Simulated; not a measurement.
# Relativity in RuN

```
Ru N
1.0
     0.00000    2.15263    2.15263
     2.15263    0.00000    2.15263
     2.15263    2.15263    0.00000
Ru N
1 1
Cartesian
  0.0000 0.0000 0.0000
  2.1526 2.1526 2.1526
```

Atoms are numbered in the order listed.

The structure comes from a relaxation in the same program, started in the rocksalt type, and has space group Fm-3m. Whether it is a known phase or the ground state wasn't checked.

Spin polarisation is left out, and whether a magnetic state lies lower isn't shown here.

One fixed cell is solved with PBE by frozen-core PAW under different relativistic treatments. Pressure is positive in compression.

Numerical set-up: a Γ-centred 14×14×14 k mesh, Fermi–Dirac smearing of 0.08 eV, cutoff 420 eV, no spin polarisation.

```tsv
setting	P (GPa)	lowest level at Γ above −25 eV, from the valence-band top or, without a gap, the Fermi level (eV)
scalar-relativistic	0.00	-17.49
with spin–orbit coupling	?	-17.50
```

(1) Fill in "P (GPa)" for the row "with spin–orbit coupling".

Answers

(1) 0.45.

Of two timed runs behind this (inputs of 2 atoms), the shorter took 10 s of wall time and the longer 28 s, on one thread (processor not recorded). The program was a development build.
